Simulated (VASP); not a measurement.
# BP: surface energy

BP, slab, 16 atoms in the cell. PBE; PAW potentials P, B (PBE set).

Crystal: BP, F-43m; Vacuum (Å): 12; k-point spacing in the plane (1/Å): 0.35; Face: (1 1 0); Atomic planes: 8; Free planes on each face: all; Starting cell: bulk cell relaxed first with the same functional.

## Input

INCAR.step1:
```
SYSTEM = BP
  PREC = Accurate
  ENCUT = 480
  EDIFF = 1E-7
  ISMEAR = 0
  SIGMA = 0.05
  LREAL = .FALSE.
  LASPH = .TRUE.
  ALGO = Normal
  NELM = 120
  LWAVE = .FALSE.
  LCHARG = .FALSE.
  GGA = PE
  KPAR = 8
```

INCAR.step3, as INCAR.step1 but for:
```
+ LVHAR = .TRUE.
+ LVACPOTAV = .TRUE.
+ LDIPOL = .TRUE.
+ IDIPOL = 3
+ DIPOL = 0.5 0.5 0.5
+ IBRION = 2
+ NSW = 80
+ EDIFFG = -0.005
+ ISIF = 2
```

KPOINTS.step1:
```
Automatic mesh
0
Gamma
  6 4 33
  0 0 0
```

KPOINTS.step2:
```
Automatic mesh
0
Gamma
  6 4 1
  0 0 0
```

POSCAR.step1:
```
BP
1.0
    3.2148001460      0.0000000000      0.0000000000
    0.0000000000      4.5464139668      0.0000000000
    1.6074000730      2.2732069834      1.6074000730
P B
1 1
Direct
    0.5000000000      0.7500000000      0.0000000000
    0.0000000000      0.0000000000      0.0000000000
```

POSCAR.step2:
```
BP
1.0
    3.2148001460      0.0000000000      0.0000000000
    0.0000000000      4.5464139668      0.0000000000
    0.0000000000      0.0000000000     23.2518005104
P B
8 8
Direct
    0.7500000000      0.0000000000      0.2580445328
    0.2500000000      0.5000000000      0.3271746663
    0.7500000000      0.0000000000      0.3963047998
    0.2500000000      0.5000000000      0.4654349332
    0.7500000000      0.0000000000      0.5345650668
    0.2500000000      0.5000000000      0.6036952002
    0.7500000000      0.0000000000      0.6728253337
    0.2500000000      0.5000000000      0.7419554672
    0.2500000000      0.2500000000      0.2580445328
    0.7500000000      0.7500000000      0.3271746663
    0.2500000000      0.2500000000      0.3963047998
    0.7500000000      0.7500000000      0.4654349332
    0.2500000000      0.2500000000      0.5345650668
    0.7500000000      0.7500000000      0.6036952002
    0.2500000000      0.2500000000      0.6728253337
    0.7500000000      0.7500000000      0.7419554672
```

Commands (each step's output is kept before the next begins):
```
cat potpaw_PBE.64/P/POTCAR potpaw_PBE.64/B/POTCAR > POTCAR
cp INCAR.step1 INCAR
cp KPOINTS.step1 KPOINTS
cp POSCAR.step1 POSCAR
mpirun -np 8 vasp_std > vasp.out
rm WAVECAR CHG
cp KPOINTS.step2 KPOINTS
cp POSCAR.step2 POSCAR
mpirun -np 8 vasp_std > vasp.out
rm WAVECAR CHG
cp INCAR.step3 INCAR
mpirun -np 8 vasp_std > vasp.out
```

## Result

- Surface energy (J/m²): 1.94
- Surface energy, atoms not relaxed (J/m²): 2.80

Ionisation potential: 5.51 eV on both faces.

Electron affinity: 5.09 eV on both faces.

Spacings from the top against the bulk: -7.2 %, +0.5 %, +0.0 %.

Limits: The face is cut as in the bulk; no reconstruction is tried; band edges are those on the mesh, and even and odd meshes hold different points.

VASP 6.6.1 took 394 s on 8 cores (Intel Xeon 6975P-C (Granite Rapids)), a shared host.
